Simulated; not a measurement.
# YbTl3 (AuCu3 type): zero-pressure volume and bulk modulus with r²SCAN + D3(BJ)-ATM

What volume and stiffness does r²SCAN + D3(BJ)-ATM give for YbTl3 (AuCu3 type)?

Computed with an electronic-structure code (DFT r²SCAN + D3(BJ)-ATM, scalar-relativistic, plane waves, PAW, unless a step's input says otherwise).

## (1) The starting structure

It takes space group Pm-3m (No. 221, cubic). Conventional cell: a = 4.613 Å, b = 4.613 Å, c = 4.613 Å, α = 90.00°, β = 90.00°, γ = 90.00°. Around Yb (site symmetry m-3m) lie 12 Tl at 3.26 Å. Around Tl (site symmetry 4/mmm) lie 4 Yb at 3.26 Å and 8 Tl at 3.26 Å.

Coordinates:

```xyz
4
Lattice="4.6130 0.0000 0.0000 0.0000 4.6130 0.0000 0.0000 0.0000 4.6130" Properties=species:S:1:pos:R:3 pbc="T T T"
Yb    0.0000    0.0000    0.0000
Tl    0.0000    2.3065    2.3065
Tl    2.3065    2.3065    0.0000
Tl    2.3065    0.0000    2.3065
```

An earlier run on this cell at PBE gave 7.27 GPa at 24.541 Å³/atom (6×6×6 mesh), metallic. The cell is compressed at this level.

## (2) At the given cell

input.yaml reads:

```yaml
crystal:
  lattice:
    - [4.6130004011, 0.0, 0.0]
    - [0.0, 4.6130004011, 0.0]
    - [0.0, 0.0, 4.6130004011]
  atoms:
    - { symbol: Yb, position: [0.0, 0.0, 0.0] }
    - { symbol: Tl, position: [0.0, 0.5, 0.5] }
    - { symbol: Tl, position: [0.5, 0.5, 0.0] }
    - { symbol: Tl, position: [0.5, 0.0, 0.5] }
basis:
  ecutwfc: 500
  ecutrho_ratio: 4
kpoints:
  mp_grid: { grid: [6, 6, 6] }
hamiltonian:
  xc: r2scan
  dispersion: d3bjatm
scf:
  occupations: { method: gaussian, width: 0.05 }
output:
  forces: true
  stress: true
  eigenvalues: true
```

On the command line:

```
$ dft run input.yaml --threads 4 --pin off --max-ram 6144MiB --backend cpu --events-out ev --progress --plain --runs-dir out
```

Standard output, cut to the lines that bear on the results:

```text
Warning: RAYON_NUM_THREADS=4 ignored (pool sized by the plan → 4); use --threads N
[...]
Pseudopotentials: kind: paw
Pseudopotential: Yb, paw, valence charge 24, recommended cutoff 500 eV (meta_gga), Yb.paw
Pseudopotential: Tl, paw, valence charge 13, recommended cutoff 500 eV (meta_gga), Tl.paw
Functional definition: r2SCAN
[...]
Crystal: 4 atoms, lattice volume = 98.164 Å³
Basis set: ecut = 500 eV, 2517 PW (Γ), exchange–correlation on 144×144×144 points (64 copies of the dense FFT grid, shifted against one another)
Bands: 38, of which v1, the nominal top of the filled ones, is band 32 counted from 1 (31 counted from 0)
Symmetry: 48 space group operations
Space group: Pm-3m (ITA 221), of the structure as read, at distance tolerance 4.6e-5 Å
k-points: 20 of 216
[...]
SCF iter   1: F=—  HF=-48183.342699 eV  |F-HF|=—  |Δ(HF+E_count)|=         —  Δρ=2.73e-2  dr2=6.64e-1  dr2_τ=3.71e-2  ethr=1.77e-3  ⟨swp⟩=6.8  Hψ=3048  notcnv=0  defer=1
[...]
SCF iter  13: F=-48183.275181 eV  HF=-48183.275181 eV  |F-HF|=7.75e-8  |Δ(HF+E_count)|=  1.09e-10  Δρ=8.44e-6  dr2=6.57e-8  dr2_τ=1.24e-10  ethr=1.59e-10  ⟨swp⟩=8.8  Hψ=3593  notcnv=0
[...]
SCF converged after 13 iterations
Free energy (F): -48183.275181 eV
[...]
E sigma→0 (E₀):  -48183.273811 eV
Entropy (-TS):   -0.002740 eV (-0.685 meV/atom)
Fermi energy:    13.425156 eV
[...]
--- Forces (eV/Å), atoms counted from 1 ---
  atom   1  Yb    -0.00000000     0.00000000    -0.00000000
  atom   2  Tl     0.00000000    -0.00000000     0.00000000
  atom   3  Tl     0.00000000     0.00000000     0.00000000
  atom   4  Tl     0.00000000    -0.00000000    -0.00000000
[...]
--- Stress (GPa, compression-positive) ---
        4.382827       0.000000       0.000000
        0.000000       4.382827      -0.000000
        0.000000       0.000000       4.382827
  P = ⅓ Tr σ = 4.3828 GPa (43.828 kbar)
--- Band table (eV; the first three rows and the last of 20) ---
[...]
```

It took 3.8 s on 4 threads of Arm Neoverse V2, shared host; peak memory 0.64 GiB.

This gives: volume 24.541 Å³/atom, pressure 4.38 GPa, a metal on this mesh.

## (3) Stepping to 25.258 Å³/atom

input.yaml: that of step 2 with these lines changed.

```diff
@@ -2,5 +2,5 @@
   lattice:
-    - [4.6130004011, 0.0, 0.0]
-    - [0.0, 4.6130004011, 0.0]
-    - [0.0, 0.0, 4.6130004011]
+    - [4.6574986247, 0.0, 0.0]
+    - [0.0, 4.6574986247, 0.0]
+    - [0.0, 0.0, 4.6574986247]
   atoms:
```

On the command line:

```
$ dft run input.yaml --threads 4 --pin off --max-ram 6144MiB --backend cpu --events-out ev --progress --plain --runs-dir out
```

Standard output, cut to the lines that bear on the results:

```text
Warning: RAYON_NUM_THREADS=4 ignored (pool sized by the plan → 4); use --threads N
[...]
[... 4 set-up lines as earlier in the session ...]
[...]
Crystal: 4 atoms, lattice volume = 101.032 Å³
Basis set: ecut = 500 eV, 2553 PW (Γ), exchange–correlation on 144×144×144 points (64 copies of the dense FFT grid, shifted against one another)
Bands: 38, of which v1, the nominal top of the filled ones, is band 32 counted from 1 (31 counted from 0)
[... 1 set-up line as earlier in the session ...]
Space group: Pm-3m (ITA 221), of the structure as read, at distance tolerance 4.7e-5 Å
k-points: 20 of 216
[...]
SCF iter   1: F=—  HF=-48183.411904 eV  |F-HF|=—  |Δ(HF+E_count)|=         —  Δρ=2.67e-2  dr2=6.53e-1  dr2_τ=3.48e-2  ethr=1.77e-3  ⟨swp⟩=7.3  Hψ=3167  notcnv=0
[...]
SCF iter  12: F=-48183.337156 eV  HF=-48183.337156 eV  |F-HF|=3.25e-8  |Δ(HF+E_count)|=   1.24e-5  Δρ=7.10e-6  dr2=6.48e-8  dr2_τ=3.65e-9  ethr=1.59e-10  ⟨swp⟩=9.2  Hψ=5190  notcnv=0
[...]
SCF converged after 12 iterations
Free energy (F): -48183.337156 eV
[...]
E sigma→0 (E₀):  -48183.336054 eV
Entropy (-TS):   -0.002205 eV (-0.551 meV/atom)
Fermi energy:    12.952002 eV
[...]
--- Forces (eV/Å), atoms counted from 1 ---
  atom   1  Yb    -0.00000000     0.00000000    -0.00000000
  atom   2  Tl     0.00000000    -0.00000000    -0.00000000
  atom   3  Tl     0.00000000     0.00000000     0.00000000
  atom   4  Tl     0.00000000    -0.00000000    -0.00000000
[...]
--- Stress (GPa, compression-positive) ---
        2.588288      -0.000000       0.000000
        0.000000       2.588288      -0.000000
        0.000000       0.000000       2.588288
  P = ⅓ Tr σ = 2.5883 GPa (25.883 kbar)
--- Band table (eV; the first three rows and the last of 20) ---
[...]
```

It took 3.9 s on 4 threads of Arm Neoverse V2, shared host; peak memory 0.64 GiB.

Result: volume 25.258 Å³/atom, pressure 2.59 GPa, a metal on this mesh.

## (4) Stepping to 26.539 Å³/atom

input.yaml: that of step 3 with these lines changed.

```diff
@@ -2,5 +2,5 @@
   lattice:
-    - [4.6574986247, 0.0, 0.0]
-    - [0.0, 4.6574986247, 0.0]
-    - [0.0, 0.0, 4.6574986247]
+    - [4.7349379102, 0.0, 0.0]
+    - [0.0, 4.7349379102, 0.0]
+    - [0.0, 0.0, 4.7349379102]
   atoms:
```

On the command line:

```
$ dft run input.yaml --threads 4 --pin off --max-ram 6144MiB --backend cpu --events-out ev --progress --plain --runs-dir out
```

Standard output, cut to the lines that bear on the results:

```text
Warning: RAYON_NUM_THREADS=4 ignored (pool sized by the plan → 4); use --threads N
[...]
[... 4 set-up lines as earlier in the session ...]
[...]
Crystal: 4 atoms, lattice volume = 106.156 Å³
Basis set: ecut = 500 eV, 2721 PW (Γ), exchange–correlation on 144×144×144 points (64 copies of the dense FFT grid, shifted against one another)
Bands: 38, of which v1, the nominal top of the filled ones, is band 32 counted from 1 (31 counted from 0)
[... 2 set-up lines as earlier in the session ...]
k-points: 20 of 216
[...]
SCF iter   1: F=—  HF=-48183.461101 eV  |F-HF|=—  |Δ(HF+E_count)|=         —  Δρ=2.57e-2  dr2=6.32e-1  dr2_τ=3.16e-2  ethr=1.77e-3  ⟨swp⟩=7.2  Hψ=3211  notcnv=0  defer=2
[...]
SCF iter  13: F=-48183.376831 eV  HF=-48183.376831 eV  |F-HF|=6.16e-8  |Δ(HF+E_count)|=   6.07e-9  Δρ=6.69e-6  dr2=6.05e-8  dr2_τ=1.36e-10  ethr=1.59e-10  ⟨swp⟩=10.1  Hψ=3943  notcnv=0
[...]
SCF converged after 13 iterations
Free energy (F): -48183.376831 eV
[...]
E sigma→0 (E₀):  -48183.375597 eV
Entropy (-TS):   -0.002469 eV (-0.617 meV/atom)
Fermi energy:    12.181714 eV
[...]
--- Forces (eV/Å), atoms counted from 1 ---
  atom   1  Yb    -0.00000000     0.00000000     0.00000000
  atom   2  Tl     0.00000000     0.00000000     0.00000000
  atom   3  Tl     0.00000000     0.00000000    -0.00000000
  atom   4  Tl    -0.00000000    -0.00000000     0.00000000
[...]
--- Stress (GPa, compression-positive) ---
        0.017599      -0.000000       0.000000
        0.000000       0.017599      -0.000000
        0.000000      -0.000000       0.017599
  P = ⅓ Tr σ = 0.0176 GPa (0.176 kbar)
--- Band table (eV; the first three rows and the last of 20) ---
[...]
```

Run time: 4.2 s. Hardware: 4 threads of Arm Neoverse V2, shared host; peak memory 0.65 GiB.

This gives: volume 26.539 Å³/atom, pressure 0.02 GPa, a metal on this mesh.

## (5) Volume × 0.98 of the new zero

input.yaml: that of step 4 with these lines changed.

```diff
@@ -2,5 +2,5 @@
   lattice:
-    - [4.7349379102, 0.0, 0.0]
-    - [0.0, 4.7349379102, 0.0]
-    - [0.0, 0.0, 4.7349379102]
+    - [4.7031588459, 0.0, 0.0]
+    - [0.0, 4.7031588459, 0.0]
+    - [0.0, 0.0, 4.7031588459]
   atoms:
```

On the command line:

```
$ dft run input.yaml --threads 4 --pin off --max-ram 6144MiB --backend cpu --events-out ev --progress --plain --runs-dir out
```

Standard output, cut to the lines that bear on the results:

```text
Warning: RAYON_NUM_THREADS=4 ignored (pool sized by the plan → 4); use --threads N
[...]
[... 4 set-up lines as earlier in the session ...]
[...]
Crystal: 4 atoms, lattice volume = 104.032 Å³
Basis set: ecut = 500 eV, 2601 PW (Γ), exchange–correlation on 144×144×144 points (64 copies of the dense FFT grid, shifted against one another)
Bands: 38, of which v1, the nominal top of the filled ones, is band 32 counted from 1 (31 counted from 0)
[... 2 set-up lines as earlier in the session ...]
k-points: 20 of 216
[...]
SCF iter   1: F=—  HF=-48183.451415 eV  |F-HF|=—  |Δ(HF+E_count)|=         —  Δρ=2.61e-2  dr2=6.40e-1  dr2_τ=3.28e-2  ethr=1.77e-3  ⟨swp⟩=7.6  Hψ=3204  notcnv=0
[...]
SCF iter  13: F=-48183.370271 eV  HF=-48183.370272 eV  |F-HF|=9.54e-8  |Δ(HF+E_count)|=   3.24e-8  Δρ=8.42e-6  dr2=8.01e-8  dr2_τ=1.12e-10  ethr=1.59e-10  ⟨swp⟩=8.9  Hψ=4155  notcnv=0
[...]
SCF converged after 13 iterations
Free energy (F): -48183.370271 eV
[...]
E sigma→0 (E₀):  -48183.369170 eV
Entropy (-TS):   -0.002203 eV (-0.551 meV/atom)
Fermi energy:    12.489637 eV
[...]
--- Forces (eV/Å), atoms counted from 1 ---
  atom   1  Yb    -0.00000000    -0.00000000    -0.00000000
  atom   2  Tl     0.00000000    -0.00000000     0.00000000
  atom   3  Tl    -0.00000000    -0.00000000     0.00000000
  atom   4  Tl     0.00000000    -0.00000000    -0.00000000
[...]
--- Stress (GPa, compression-positive) ---
        0.992411      -0.000000       0.000000
       -0.000000       0.992411       0.000000
       -0.000000       0.000000       0.992411
  P = ⅓ Tr σ = 0.9924 GPa (9.924 kbar)
--- Band table (eV; the first three rows and the last of 20) ---
[...]
```

Run time: 4 s. Hardware: 4 threads of Arm Neoverse V2, shared host; peak memory 0.64 GiB.

In short: volume 26.008 Å³/atom, pressure 0.99 GPa, metallic.

## (6) Volume × 1.02 of the new zero

input.yaml: that of step 5 with these lines changed.

```diff
@@ -2,5 +2,5 @@
   lattice:
-    - [4.7031588459, 0.0, 0.0]
-    - [0.0, 4.7031588459, 0.0]
-    - [0.0, 0.0, 4.7031588459]
+    - [4.7662960288, 0.0, 0.0]
+    - [0.0, 4.7662960288, 0.0]
+    - [0.0, 0.0, 4.7662960288]
   atoms:
```

On the command line:

```
$ dft run input.yaml --threads 4 --pin off --max-ram 6144MiB --backend cpu --events-out ev --progress --plain --runs-dir out
```

Standard output, cut to the lines that bear on the results:

```text
Warning: RAYON_NUM_THREADS=4 ignored (pool sized by the plan → 4); use --threads N
[...]
[... 4 set-up lines as earlier in the session ...]
[...]
Crystal: 4 atoms, lattice volume = 108.279 Å³
Basis set: ecut = 500 eV, 2777 PW (Γ), exchange–correlation on 144×144×144 points (64 copies of the dense FFT grid, shifted against one another)
Bands: 38, of which v1, the nominal top of the filled ones, is band 32 counted from 1 (31 counted from 0)
[... 1 set-up line as earlier in the session ...]
Space group: Pm-3m (ITA 221), of the structure as read, at distance tolerance 4.8e-5 Å
k-points: 20 of 216
[...]
SCF iter   1: F=—  HF=-48183.458144 eV  |F-HF|=—  |Δ(HF+E_count)|=         —  Δρ=2.53e-2  dr2=6.23e-1  dr2_τ=3.06e-2  ethr=1.77e-3  ⟨swp⟩=6.7  Hψ=3173  notcnv=0  defer=1
[...]
SCF iter  14: F=-48183.371237 eV  HF=-48183.371238 eV  |F-HF|=1.01e-8  |Δ(HF+E_count)|=   2.42e-8  Δρ=1.38e-6  dr2=2.79e-9  dr2_τ=7.68e-11  ethr=1.59e-10  ⟨swp⟩=9.9  Hψ=3964  notcnv=0
[...]
SCF converged after 14 iterations
Free energy (F): -48183.371237 eV
[...]
E sigma→0 (E₀):  -48183.369780 eV
Entropy (-TS):   -0.002915 eV (-0.729 meV/atom)
Fermi energy:    11.887586 eV
[...]
--- Forces (eV/Å), atoms counted from 1 ---
  atom   1  Yb    -0.00000000     0.00000000     0.00000000
  atom   2  Tl     0.00000000    -0.00000000    -0.00000000
  atom   3  Tl     0.00000000    -0.00000000    -0.00000000
  atom   4  Tl     0.00000000    -0.00000000    -0.00000000
[...]
--- Stress (GPa, compression-positive) ---
       -0.843324      -0.000000       0.000000
       -0.000000      -0.843324       0.000000
        0.000000       0.000000      -0.843324
  P = ⅓ Tr σ = -0.8433 GPa (-8.433 kbar)
--- Band table (eV; the first three rows and the last of 20) ---
[...]
```

Wall time 4.3 s (4 threads of Arm Neoverse V2, shared host); peak memory 0.65 GiB.

Result: volume 27.070 Å³/atom, pressure -0.84 GPa, no gap.

## (7) Volume × 0.96 of the new zero

input.yaml: that of step 6 with these lines changed.

```diff
@@ -2,5 +2,5 @@
   lattice:
-    - [4.7662960288, 0.0, 0.0]
-    - [0.0, 4.7662960288, 0.0]
-    - [0.0, 0.0, 4.7662960288]
+    - [4.6709444181, 0.0, 0.0]
+    - [0.0, 4.6709444181, 0.0]
+    - [0.0, 0.0, 4.6709444181]
   atoms:
```

On the command line:

```
$ dft run input.yaml --threads 4 --pin off --max-ram 6144MiB --backend cpu --events-out ev --progress --plain --runs-dir out
```

Standard output, cut to the lines that bear on the results:

```text
Warning: RAYON_NUM_THREADS=4 ignored (pool sized by the plan → 4); use --threads N
[...]
[... 4 set-up lines as earlier in the session ...]
[...]
Crystal: 4 atoms, lattice volume = 101.909 Å³
Basis set: ecut = 500 eV, 2553 PW (Γ), exchange–correlation on 144×144×144 points (64 copies of the dense FFT grid, shifted against one another)
Bands: 38, of which v1, the nominal top of the filled ones, is band 32 counted from 1 (31 counted from 0)
[... 2 set-up lines as earlier in the session ...]
k-points: 20 of 216
[...]
SCF iter   1: F=—  HF=-48183.426671 eV  |F-HF|=—  |Δ(HF+E_count)|=         —  Δρ=2.66e-2  dr2=6.49e-1  dr2_τ=3.42e-2  ethr=1.77e-3  ⟨swp⟩=7.5  Hψ=3197  notcnv=0  defer=1
[...]
SCF iter  14: F=-48183.349976 eV  HF=-48183.349976 eV  |F-HF|=8.66e-10  |Δ(HF+E_count)|=   4.10e-9  Δρ=1.35e-6  dr2=2.17e-9  dr2_τ=7.89e-12  ethr=4.11e-11  ⟨swp⟩=3.0  Hψ=3016  notcnv=0
[...]
SCF converged after 14 iterations
Free energy (F): -48183.349976 eV
[...]
E sigma→0 (E₀):  -48183.348902 eV
Entropy (-TS):   -0.002148 eV (-0.537 meV/atom)
Fermi energy:    12.813289 eV
[...]
--- Forces (eV/Å), atoms counted from 1 ---
  atom   1  Yb    -0.00000000     0.00000000     0.00000000
  atom   2  Tl     0.00000000    -0.00000000    -0.00000000
  atom   3  Tl     0.00000000     0.00000000     0.00000000
  atom   4  Tl     0.00000000    -0.00000000    -0.00000000
[...]
--- Stress (GPa, compression-positive) ---
        2.093320      -0.000000       0.000000
        0.000000       2.093320       0.000000
        0.000000       0.000000       2.093320
  P = ⅓ Tr σ = 2.0933 GPa (20.933 kbar)
--- Band table (eV; the first three rows and the last of 20) ---
[...]
```

Wall time 4.5 s (4 threads of Arm Neoverse V2, shared host); peak memory 0.64 GiB.

This gives: volume 25.477 Å³/atom, pressure 2.09 GPa, a metal on this mesh.

## (8) Volume × 1.04 of the new zero

input.yaml: that of step 7 with these lines changed.

```diff
@@ -2,5 +2,5 @@
   lattice:
-    - [4.6709444181, 0.0, 0.0]
-    - [0.0, 4.6709444181, 0.0]
-    - [0.0, 0.0, 4.6709444181]
+    - [4.7972468702, 0.0, 0.0]
+    - [0.0, 4.7972468702, 0.0]
+    - [0.0, 0.0, 4.7972468702]
   atoms:
```

On the command line:

```
$ dft run input.yaml --threads 4 --pin off --max-ram 6144MiB --backend cpu --events-out ev --progress --plain --runs-dir out
```

Standard output, cut to the lines that bear on the results:

```text
Warning: RAYON_NUM_THREADS=4 ignored (pool sized by the plan → 4); use --threads N
[...]
[... 4 set-up lines as earlier in the session ...]
[...]
Crystal: 4 atoms, lattice volume = 110.402 Å³
Basis set: ecut = 500 eV, 2801 PW (Γ), exchange–correlation on 144×144×144 points (64 copies of the dense FFT grid, shifted against one another)
Bands: 38, of which v1, the nominal top of the filled ones, is band 32 counted from 1 (31 counted from 0)
[... 2 set-up lines as earlier in the session ...]
k-points: 20 of 216
[...]
SCF iter   1: F=—  HF=-48183.443278 eV  |F-HF|=—  |Δ(HF+E_count)|=         —  Δρ=2.50e-2  dr2=6.16e-1  dr2_τ=2.97e-2  ethr=1.77e-3  ⟨swp⟩=6.5  Hψ=3166  notcnv=0  defer=1
[...]
SCF iter  15: F=-48183.354933 eV  HF=-48183.354934 eV  |F-HF|=9.58e-8  |Δ(HF+E_count)|=   8.19e-9  Δρ=3.63e-6  dr2=2.01e-8  dr2_τ=2.02e-10  ethr=1.59e-10  ⟨swp⟩=9.9  Hψ=3828  notcnv=0
[...]
SCF converged after 15 iterations
Free energy (F): -48183.354933 eV
[...]
E sigma→0 (E₀):  -48183.353175 eV
Entropy (-TS):   -0.003517 eV (-0.879 meV/atom)
Fermi energy:    11.605736 eV
[...]
--- Forces (eV/Å), atoms counted from 1 ---
  atom   1  Yb     0.00000000     0.00000000     0.00000000
  atom   2  Tl     0.00000000    -0.00000000     0.00000000
  atom   3  Tl     0.00000000    -0.00000000    -0.00000000
  atom   4  Tl    -0.00000000    -0.00000000     0.00000000
[...]
--- Stress (GPa, compression-positive) ---
       -1.601714       0.000000       0.000000
        0.000000      -1.601714       0.000000
        0.000000       0.000000      -1.601714
  P = ⅓ Tr σ = -1.6017 GPa (-16.017 kbar)
--- Band table (eV; the first three rows and the last of 20) ---
[...]
```

Wall time 4.7 s (4 threads of Arm Neoverse V2, shared host); peak memory 0.65 GiB.

This gives: volume 27.600 Å³/atom, pressure -1.60 GPa, metallic.

## (9) Energy and pressure against volume

Energies have the smearing extrapolated to zero and count from the lowest point.

| volume (Å³/atom) | energy (meV/atom) | pressure (GPa) |
| --- | --- | --- |
| 25.477 | 6.67 | 2.09 |
| 26.008 | 1.61 | 0.99 |
| 26.539 | 0.00 | 0.02 |
| 27.070 | 1.45 | -0.84 |
| 27.600 | 5.61 | -1.60 |

volume (Å³/atom), energy (meV/atom) and a bar:
```
    25.48        6.7 ##############################
    26.01        1.6 #######
    26.54        0.0 
    27.07        1.5 #######
    27.60        5.6 #########################
```

## (10) Summary of results

```
         quantity           value
               V0  26.541 Å³/atom
               B0          46 GPa
  gap on the mesh    none (metal)
dispersion energy   -156 meV/atom
      time in all            29 s
```

What this shows: r²SCAN + D3(BJ)-ATM puts the minimum at 26.54 Å³/atom, +8.2 % from the cell given, which stood at 7.3 GPa under PBE, with a bulk modulus of 46 GPa. Spin–orbit coupling is left out, though the cell holds Tl; in elements this heavy it can shift levels and gaps by tenths of an eV. Spin polarisation wasn't allowed in this run. No U acts on the 4f shell, so its levels can lie too near the Fermi level.
